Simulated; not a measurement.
AlGaN₂ and its competing phases

Method: DFT PBE, scalar-relativistic, plane waves, PAW. All cells share a 420 eV cutoff and Γ-centred k meshes spaced about 0.3 Å⁻¹ or finer (0.25 for metals, 2π included). No spin polarisation.

The zero of energy is the elements' standard structures at the same level (N₂ as a molecule); no fitted shifts are applied.

All energies are static (0 K, no zero-point motion).

The competitors are the elements and 8 reference phases of this chemical system (from databases or known types: Al2GaN3, Al3Ga, Al3GaN4, AlGa3, AlGa3N4, AlGaN2, AlN, GaN), relaxed at the same level; other known phases may be missing.

The candidate was reached from: a cell proposed by chemical analogy.

```cif
data_structure
_symmetry_space_group_name_H-M 'Pna2_1'
_symmetry_Int_Tables_number 33
_cell_length_a 5.4946
_cell_length_b 6.3399
_cell_length_c 5.1415
_cell_angle_alpha 90.000
_cell_angle_beta 90.000
_cell_angle_gamma 90.000
_cell_volume 179.11
loop_
_atom_site_label
_atom_site_type_symbol
_atom_site_symmetry_multiplicity
_atom_site_Wyckoff_symbol
_atom_site_fract_x
_atom_site_fract_y
_atom_site_fract_z
_atom_site_occupancy
Al1 Al 4 a 0.08214 0.12512 0.00072 1
Ga1 Ga 4 a 0.08491 0.62477 0.00107 1
N1 N 4 a 0.41130 0.13101 0.88628 1
N2 N 4 a 0.92219 0.88088 0.87193 1
```

The lowest competing mixture at this composition:

```
phase       space group             source  share of atoms  ΔE_f (eV/atom)
  AlN  P6_3mc (No. 186)                COD          0.5000          -1.368
  GaN  P6_3mc (No. 186)  Materials Project          0.5000          -0.443
```

Problem. What are the hull's energy here, the candidate's formation energy and its margin?

Solution. The hull lies at -0.906 eV/atom, the weighted sum of the last column. The candidate has -0.903 eV/atom, which is level with it within the noise. The candidate matches no cell in the subsets of the Crystallography Open Database and the Materials Project at hand.
